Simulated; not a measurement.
Theory: DFT PBE, scalar-relativistic, plane waves, PAW. Several structures of GaSi₂ were relaxed, and the powder pattern of one of them was computed from 10° to 70° in 2θ (λ = 1.5406 Å; lines under 1 % are left out).

Cu Kα1 powder pattern (kinematic, no thermal factors).
| 2θ (°) | relative intensity |
| --- | --- |
| 19.13 | 10 |
| 27.70 | 8 |
| 29.36 | 100 |
| 33.88 | 58 |
| 38.82 | 14 |
| 40.44 | 87 |
| 48.36 | 22 |
| 48.99 | 56 |
| 53.06 | 5 |
| 57.21 | 1 |
| 57.30 | 7 |
| 58.14 | 14 |
| 59.81 | 7 |
| 60.90 | 10 |
| 64.20 | 18 |
| 65.33 | 20 |
| 67.15 | 5 |

Task: Which structure gives it?
A.

```cif
data_structure
_symmetry_space_group_name_H-M 'P6_3mc'
_symmetry_Int_Tables_number 186
_cell_length_a 3.7158
_cell_length_b 3.7158
_cell_length_c 9.2708
_cell_angle_alpha 90.000
_cell_angle_beta 90.000
_cell_angle_gamma 120.000
_cell_volume 110.86
loop_
_atom_site_label
_atom_site_type_symbol
_atom_site_symmetry_multiplicity
_atom_site_Wyckoff_symbol
_atom_site_fract_x
_atom_site_fract_y
_atom_site_fract_z
_atom_site_occupancy
Ga1 Ga 2 b 0.33333 0.66667 0.37384 1
Si1 Si 2 b 0.33333 0.66667 0.06705 1
Si2 Si 2 a 0.00000 0.00000 0.18410 1
```

B.

```cif
data_structure
_symmetry_space_group_name_H-M 'P6/mmm'
_symmetry_Int_Tables_number 191
_cell_length_a 4.1053
_cell_length_b 4.1053
_cell_length_c 3.6531
_cell_angle_alpha 90.000
_cell_angle_beta 90.000
_cell_angle_gamma 120.000
_cell_volume 53.32
loop_
_atom_site_label
_atom_site_type_symbol
_atom_site_symmetry_multiplicity
_atom_site_Wyckoff_symbol
_atom_site_fract_x
_atom_site_fract_y
_atom_site_fract_z
_atom_site_occupancy
Ga1 Ga 1 a 0.00000 0.00000 0.00000 1
Si1 Si 2 d 0.33333 0.66667 0.50000 1
```

C.

```cif
data_structure
_symmetry_space_group_name_H-M 'P-6m2'
_symmetry_Int_Tables_number 187
_cell_length_a 3.8188
_cell_length_b 3.8188
_cell_length_c 4.9471
_cell_angle_alpha 90.000
_cell_angle_beta 90.000
_cell_angle_gamma 120.000
_cell_volume 62.48
loop_
_atom_site_label
_atom_site_type_symbol
_atom_site_symmetry_multiplicity
_atom_site_Wyckoff_symbol
_atom_site_fract_x
_atom_site_fract_y
_atom_site_fract_z
_atom_site_occupancy
Ga1 Ga 1 a 0.00000 0.00000 0.00000 1
Si1 Si 2 i 0.66667 0.33333 0.74538 1
```

Result: A. Its strongest line, at 2θ = 29.36°, has d = λ/(2 sin θ) = 3.040 Å and is the (1 0 1) reflection of the conventional P6_3mc cell with a = 3.716 Å, c = 9.271 Å. The others have their strongest lines at 35.2° (B); 32.5° (C).

The cells needn't be stable.
